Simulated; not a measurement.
# NaLi₅Sn₄, a slab in vacuum

```yaml
crystal:
  lattice:
    - [4.71923, 0.00000, 0.00000]
    - [-2.41779, -4.08260, 0.00000]
    - [0.00000, 0.00000, 20.46890]
  atoms:
    - { symbol: Na, position: [0.88215, 0.16551, 0.49008] }
    - { symbol: Li, position: [0.49146, 0.49813, 0.12142] }
    - { symbol: Li, position: [0.16764, 0.83633, 0.14824] }
    - { symbol: Sn, position: [0.52593, 0.50758, 0.39431] }
    - { symbol: Sn, position: [0.50937, 0.50115, 0.25399] }
    - { symbol: Li, position: [0.16744, 0.83498, 0.01702] }
    - { symbol: Sn, position: [0.82654, 0.16894, 0.06964] }
    - { symbol: Li, position: [0.18676, 0.84155, 0.33635] }
    - { symbol: Sn, position: [0.84922, 0.16259, 0.21108] }
    - { symbol: Li, position: [0.21883, 0.84077, 0.45110] }
```

Level: BLYP, no spin polarisation; 420 eV; 5×5×1 (shifted by 0, 0.5, 0 steps) mesh; fermi-dirac occupations (width 0.1 eV); the program, fixed geometry.

**Question.** How is the charge shared?

**Answer.** Bader charges in e: Na +0.56, Li +0.70 to +0.84, Sn -1.82 to -0.47. In the mean Li gives up most and Sn takes most.

**Question.** Describe some of the short contacts.

**Answer.** Li–Li at 2.35 Å: least valence density 0.07 e/Å³ and ELF 0.09 there. Li–Sn at 2.71 Å: least valence density 0.10 e/Å³ and ELF 0.05 there. Na–Li at 2.81 Å: least valence density 0.05 e/Å³ and ELF 0.13 there. Both are smooth PAW fields, read partly inside the augmentation spheres.

**Question.** What is the formation energy?

**Answer.** -0.09 eV an atom against the elements' usual phases (free molecules for gases, crystals otherwise, with no correction for O₂ or N₂), so it is bound against them; other compounds may still compete. Relaxing would lower it.

**Question.** Where is the largest force?

**Answer.** The largest is on Sn5: 1.37 eV/Å, components (0.36, 0.28, 1.29). It makes 161° with the line to a nearest neighbour, Li2 at 2.71 Å, pointing away from it.

**Question.** What happens at the Fermi level?

**Answer.** It is a metal, with about 4.5 states/eV a cell as the mean within 0.25 eV of the Fermi level, mostly Sn p (61 %) and Na s (12 %).

Origin: a slab in vacuum, so it need not be a known compound. Caveats: the exchange-correlation potential is rough where the density is thin; the k mesh is coarse if the cell is a metal; forces of this functional can be a tenth off on these datasets; stress is the mean over slab and vacuum.

The run behind this (10 atoms in its input) took 43 s of wall time on 2 threads (processor not recorded). The program was a development build.
